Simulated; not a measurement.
Level of theory: DFT PBE, scalar-relativistic, plane waves, PAW. Cutoff 420 eV, Γ-centred meshes of about 0.25 Å⁻¹ or finer for metals and 0.3 Å⁻¹ for insulators (2π included), Gaussian smearing. No spin polarisation.

These are static total energies at zero pressure.

Two relaxed structures of Cs2Zr2Ru:

A.

```
CELL_PARAMETERS angstrom
4.22418 0.00000 0.00000
-2.11209 3.65824 0.00000
0.00000 0.00000 13.59007
ATOMIC_POSITIONS crystal
Cs 0.33333 0.66667 0.67703
Cs 0.66667 0.33333 0.32297
Zr 0.33333 0.66667 0.07736
Zr 0.66667 0.33333 0.92264
Ru 0.00000 0.00000 0.00000
```

B.

```
CELL_PARAMETERS angstrom
4.83911 0.00000 0.00000
-2.41955 4.19079 0.00000
0.00000 0.00000 12.36678
ATOMIC_POSITIONS crystal
Cs 0.00000 0.00000 0.28418
Cs 0.00000 0.00000 0.71582
Zr 0.33333 0.66667 0.00000
Zr 0.66667 0.33333 0.00000
Ru 0.00000 0.00000 0.00000
```

Question: Which is lower in energy, and by how much?

Answer: A is lower, by 227 meV/atom. A has space group P-3m1 (No. 164), 42.0 Å³/atom and no gap on its mesh; B has space group P6/mmm (No. 191), 50.2 Å³/atom and no gap. Counting all near atoms (those within 1.25 times the shortest distance at each site; a plus sign parts nearer from farther groups), A has Cs 9+3, Zr 3+3, Ru 6 and B has Cs 1, Zr 6, Ru 6. The denser one is the lower, and pressure would at first widen the difference. Even the lower one lies +0.28 eV/atom against the reference forms of the elements (uncorrected), so neither is stable at this level. Both come from trial cells of a structure search, whose lowest cell (P-1, 44.2 Å³/atom) lies 93 meV/atom below the lower of the two.

A magnetic state wasn't ruled out in cells without spin, among them P6/mmm. Trial moments fell under 0.15 μB along the way in P-3m1 and P6/mmm; another start might hold them. A has imaginary phonons (to 38i cm⁻¹ on its k mesh, which matters in a metal), so it may be a saddle point. A kick in its own cell came back all the same. Other cells relaxed within their symmetry can be saddle points. Some structure types and database cells were kept out of the candidates from the start, so a known form may be missing.

Wall times, where recorded: PBE single point (2 runs, 5 atoms), 36 to 72 s each on one thread; PBE cell relaxation (3 runs, 5 to 10 atoms), 50 s to 3.8 min each on 1 to 4 threads; PBE phonon run, 12 min on 3 threads. They ran on Arm Neoverse V2. Launch command of the longest: `dft run input.yaml --threads 3 --pin off --max-ram 7680MiB --backend cpu --events-out ev --progress --plain --runs-dir out`. This isn't a like-for-like benchmark. The hosts were shared, so the times are rough. The program was a development build.
